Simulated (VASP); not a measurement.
# BAs: transport in the constant relaxation-time approximation, by functional and spin-orbit coupling

BAs, F-43m (no. 216), 2 atoms in the cell.

| Functional | Spin-orbit coupling | Variation | Dense mesh (KPOINTS_ELPH) | Electron mobility at 300 K (cm^2/(V s)) | Hole mobility at 300 K (cm^2/(V s)) | Electrons less holes for that mobility (10^18 cm^-3) | Holes less electrons for that mobility (10^18 cm^-3) | Seebeck coefficient under electron doping at 300 K (uV/K) |
|---|---|---|---|---|---|---|---|---|
| PBE | no | as recommended | 57 × 57 × 57 | 67 | 64 | 10.00 | 10.00 | -311 |
| PBEsol | no | as recommended | 57 × 57 × 57 | 68 | 65 | 10.00 | 10.00 | -309 |
| LDA | no | as recommended | 57 × 57 × 57 | 68 | 64 | 10.00 | 10.00 | -311 |
| r2SCAN | no | as recommended | 57 × 57 × 57 | 70 | 69 | 10.00 | 10.00 | -306 |
| PBE | no | no spin-orbit coupling, the same coarser mesh | 38 × 38 × 38 | 79 | 75 | 10.00 | 10.00 | -302 |
| PBE | no | range of temperatures, another relaxation time | 57 × 57 × 57 | 135 | 129 | 10.00 | 10.00 | -311 |
| PBE | no | linear energy grid | 57 × 57 × 57 | 67 | 64 | 10.00 | 10.00 | -308 |
| PBE | no | band velocities written | 10 × 10 × 10 | 38 | 78 | 10.00 | 10.00 | -240 |
| PBE | no | carriers typed another way | 57 × 57 × 57 | 68 | 66 | 1.00 | 1.00 | -506 |
| PBE | yes | spin-orbit coupling on, coarser mesh | 38 × 38 × 38 | 79 | 61 | 10.00 | 10.00 | -302 |

Limits: Conductivity, mobility and heat conductivity scale with the typed relaxation time, here the same at all temperatures, so the change of scattering with temperature is missing; convergence in the dense mesh isn't shown: a finer one can change the values by tens of percent, and electrons in a sharp valley severalfold.

## Input of the first row

INCAR:
```
SYSTEM = BAs
ALGO = Normal
EDIFF = 1E-8
EFERMI = MIDGAP
ELPH_FERMI_NEDOS = 2001
ELPH_ISMEAR = -24
ELPH_MODE = TRANSPORT
ELPH_SCATTERING_APPROX = CRTA
ELPH_SELFEN_CARRIER_DEN = -1e21 -1e20 -1e19 1e19 1e20 1e21
ELPH_SELFEN_TEMPS = 100 200 300 400 500
ENCUT = 420
GGA = PE
ISMEAR = 0
KPAR = 4
LASPH = .TRUE.
LCHARG = .FALSE.
LREAL = .FALSE.
LWAVE = .FALSE.
NELM = 100
PREC = Accurate
SIGMA = 0.01
TRANSPORT_NEDOS = 2001
TRANSPORT_RELAXATION_TIME = 1E-14
```

KPOINTS:
```
k-points
0
Gamma
  7 7 7
```

KPOINTS_ELPH:
```
Automatic mesh
0
Gamma
  57 57 57
  0 0 0
```

POSCAR:
```
BAs
1.0
    0.0000000000      2.3885000000      2.3885000000
    2.3885000000      0.0000000000      2.3885000000
    2.3885000000      2.3885000000      0.0000000000
As B
1 1
Direct
    0.7500000000      0.7500000000      0.7500000000
    0.0000000000      0.0000000000      0.0000000000
```

Commands:
```
cat potpaw_PBE.64/As/POTCAR potpaw_PBE.64/B/POTCAR > POTCAR
mpirun -np 4 vasp_std > vasp.out
```

Changes of the last row against the first:
```
+ LSORBIT = True
+ GGA_COMPAT = False
+ MAGMOM = 6*0
- mpirun -np 4 vasp_std > vasp.out
+ mpirun -np 4 vasp_ncl > vasp.out
(KPOINTS_ELPH)
-  57 57 57
+  38 38 38
```

VASP 6.6.1 took 112 s on 4 cores (Intel Xeon Platinum 8259CL @ 2.50GHz (Skylake/Cascade Lake)), a shared host.
